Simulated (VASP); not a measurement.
Wanted: the native input for a VASP 6.6.1 run.

```
Task                   : single point
Functional             : PBE
Potentials or basis    : VASP PAW PBE potentials, release 64 (Zr_sv, B)
Cutoff                 : 520 eV
k mesh                 : 8 × 8 × 9
Occupations            : fermi-dirac, width 0.05 eV
Spin                   : no spin polarisation
Further INCAR settings : ALGO = Normal; EDIFF = 1e-07; NBANDS = 14
```

The structure of ZrB lies in POSCAR:

```
ZrB
1.0
    3.3062878900      0.0000000000      0.0000000000
    0.0000000000      3.3548418900      0.0000000000
    0.0000000000      0.0000000000      2.9433425900
Zr B
1 1
Direct
    0.0000000000      0.5000000000      0.1430201400
    0.5000000000      0.0000000000      0.7684669200
```

The cell was built by a generator and needn't be a form met in nature.

These files were run (other wordings do the same):

INCAR

```
ALGO = Normal ; EDIFF = 1E-7
ENCUT = 520 ; GGA = PE
ISIF = 2 ; ISMEAR = -1
LASPH = T ; LCHARG = T
LELF = T ; LREAL = F
LVHAR = T ; LWAVE = F
NBANDS = 14 ; NELM = 100
PREC = Accurate ; SIGMA = 0.05
```

KPOINTS

```
k-points
0
Gamma
  8 8 9
```

Potentials or basis: VASP PAW PBE potentials, release 64 (Zr_sv, B).

Run with:

```console
$ cat potpaw_PBE.64/Zr_sv/POTCAR potpaw_PBE.64/B/POTCAR > POTCAR
$ mpirun -np 1 vasp_std > vasp.out
```

Results of the run:

* Pressure: -16.1 GPa
* Largest force: 0.205 eV/Å
* Band gap on the k mesh: none (metal or under the smearing width)

Caveat: so large a pressure means that the cell lies far from this level's equilibrium, or that cutoff or potentials fall short.

It took 79 s on 1 thread of AMD EPYC 7R43 64-Core Processor (Zen 3) (shared host), peak memory 0.15 GiB.
